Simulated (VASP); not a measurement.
Input of a VASP 6.6.1 run:

File INCAR:

```
SYSTEM = Si
PREC = Accurate
ENCUT = 600
EDIFF = 1E-8
ISMEAR = 0
SIGMA = 0.01
LREAL = .FALSE.
LASPH = .TRUE.
NELM = 60
ALGO = Fast
ISIF = 3
LWAVE = .FALSE.
LCHARG = .TRUE.
GGA = PE
NBANDS = 11
IBRION = 6
NFREE = 2
POTIM = 0.015
NSW = 1
```

File KPOINTS:

```
Automatic mesh
0
G
  12 12 12
  0 0 0
```

The input POSCAR:

```
Si
1.0
    0.0000000000      2.6681189624      2.6681189624
    2.6681189624      0.0000000000      2.6681189624
    2.6681189624      2.6681189624      0.0000000000
Si
2
Direct
    0.7500000000      0.7500000000      0.7500000000
    0.5000000000      0.5000000000      0.5000000000
```

Potentials or basis: VASP PAW PBE potentials, release 64 (Si).

Command:

```console
$ cat potpaw_PBE.64/Si/POTCAR > POTCAR
$ mpirun -np 1 vasp_std > vasp.out
```

Q: Estimate the elastic constants C11, C12, C44.

A: 184, 88, 79 GPa.

Q: What does it give for the Voigt bulk modulus?

A: 120 GPa.

Q: What does it give for the highest phonon frequency at Γ?

A: 540 cm⁻¹.

Elastic tensor in Voigt notation (GPa, in the Cartesian axes of the cell as first typed):
```
184  88  88   0   0   0
 88 184  88   0   0   0
 88  88 184   0   0   0
  0   0   0  79   0   0
  0   0   0   0  79   0
  0   0   0   0   0  79
```

On the elastic constants: the cell is under a pressure of 7.7 GPa, the mean of the first three numbers on OUTCAR's first "in kB" line. By the convention of its IBRION = 6 tables, VASP leaves the pressure out of the nine constants of the upper-left block (C11, C12, …, C33). The slopes of stress against strain, which give the moduli and decide stability, include it. So 7.7 GPa was added to those nine, and the others, such as C44, are unchanged. That makes C11 184 GPa in place of 176, and the Voigt bulk modulus 120 GPa in place of 113.

Caveat: the cell is under stress, which shifts elastic constants.

Run time: the PBE elastic-constant run behind this (2 atoms in its input) took 13 min (wall time) on one MPI rank of AMD EPYC 9R45 (Zen 5). The host was shared with other jobs.
